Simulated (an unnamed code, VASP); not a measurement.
## One calculation of C, two programs

File INCAR:

```
  ALGO = Normal
  EDIFF = 1E-6
  EDIFFG = -0.01
  ENCUT = 600
  GGA = PS
  IBRION = 2
  ISIF = 3
  ISMEAR = 0
  LASPH = True
  LCHARG = False
  LREAL = False
  LWAVE = False
  NELM = 100
  NSW = 100
  PREC = Accurate
  SIGMA = 0.02
```

File KPOINTS:

```
k-points
0
Gamma
  9 9 20
```

File POSCAR:

```
C
1.0
    3.9580591736      0.0000000000      0.0000000000
   -1.9790295868      3.4277797940      0.0000000000
    0.0000000000      0.0000000000      1.2801439135
C
1
Direct
    0.0000000000      0.0000000000      0.0000000000
```

Input for the unnamed code:

```yaml
crystal:
  lattice:
    - [3.9580591736, 0.0, 0.0]
    - [-1.9790295868, 3.427779794, 0.0]
    - [0.0, 0.0, 1.2801439135]
  atoms:
    - { symbol: C, position: [0.0, 0.0, 0.0] }
basis:
  ecutwfc: 420
kpoints:
  mp_grid: { grid: [9, 9, 20] }
hamiltonian:
  xc: pbesol
scf:
  occupations: { method: gaussian, width: 0.02 }
output:
  forces: true
  stress: true
  eigenvalues: true
relax:
  adjacent_minimum: "off"
  f_tol: 0.01
  max_steps: 80
  cell: { stress_tol: 0.05 }
```

Alike in both runs: task relaxation of cell and atoms; functional PBEsol; k mesh 9 × 9 × 20; occupations gaussian, width 0.02 eV; no spin polarisation.

|  | VASP | unnamed code |
| --- | --- | --- |
| version | VASP 6.6.1 | unnamed code |
| potentials or method | VASP PAW PBE potentials, release 64 (C) | scalar-relativistic, plane waves, PAW |
| plane-wave cutoff (eV) | 600 | 420 |
| valence electrons in the cell | 4 | 4 |

```csv
,VASP,unnamed code,unnamed code less VASP
"gap on the k mesh at the Fermi level, each at its own relaxed structure (eV)",none,none,-
relaxed volume (Å³/atom),12.69,12.84,+0.156
relaxed cell length with the largest relative difference (Å),3.381,3.401,+0.0201
energy change over the relaxation (meV/atom),-35,-29,+5.5
```

A gap of «none» marks a metal or a gap that the smearing closes.

Caveats: the volume moved by over 15 % (VASP); the PAW data sets were made with another functional, which shifts forces and pressure a little (VASP).
